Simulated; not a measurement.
Forms of MnH4: one energy to predict

Computed with DFT PBE, scalar-relativistic, plane waves, PAW. All cells share a 420 eV cutoff and Γ-centred k meshes spaced at most about 0.3 Å⁻¹ (about 0.25 or finer for metals, 2π included). Spin is collinear.

Temperature and zero-point effects are left out. Rows are sorted by volume; energies count from the lowest form computed. Coordination counts H atoms around Mn (those within 1.25 times the shortest such distance or 1.15 times the sum of covalent radii). The table shows 7 of 8 forms computed.

```tsv
row	form	source	atoms	coordination	V (Å³/atom)	gap on mesh (eV)	moments	ΔE (meV/atom)
1	Im-3m	invented	5	Mn 8	6.5	0	parallel, 2.4 μB	342
2	Cmmm	invented	5	Mn 4	7.3	0	parallel, 1.1 μB	254
3	P4/mmm	invented	5	Mn 8	7.3	0	parallel, 1.6 μB	150
4	Pm-3m	invented	5	Mn 6	7.9	0	opposed, unequal moments (Mn +2.8, H -0.6 μB)	?
5	P-3m1	invented	5	Mn 6	8.9	0	parallel, 1.4 μB	325
6	C2/m	invented	5	Mn 6	9.9	0	parallel, 1.8 μB	0
7	P4/mmm	invented	5	Mn 4	12.1	0	parallel, 3.1 μB	561
```

The cell of row 4:

```xyz
5
Lattice="3.4028 0.0000 0.0000 0.0000 3.4028 0.0000 0.0000 0.0000 3.4028" Properties=species:S:1:pos:R:3 pbc="T T T"
Mn    1.7014    1.7014    1.7014
H     1.7014    1.7014    0.0000
H     1.7014    0.0000    1.7014
H     0.0000    1.7014    1.7014
H     0.0000    0.0000    0.0000
```

Problem. How far above the lowest form does the open row lie?

Solution. 0.59 eV/atom, which puts it above row 7, the highest in the table. Counting H atoms around Mn, row 4 and the lowest form (row 6) both have Mn 6. The lowest form (row 6) holds H–H pairs as short as in free H₂ molecules (shortest 0.75 Å); in row 4 the shortest H–H distance is 2.41 Å.

An observed structure of this formula, if there is one, may be missing.

No dispersion correction is applied, so the spacing and binding between layers, chains or molecules are poorly described (C2/m, P4/mmm at 7.3 Å³/atom, Cmmm, P-3m1), and this can change margins and order among such cells. With hydrogen, zero-point motion can shift such differences by 10 meV/atom or more. The magnetic state reached may not be the lowest. Cells relaxed within their symmetry can be saddle points. Some types were kept out of the candidates beforehand, so the set may lack a known form.
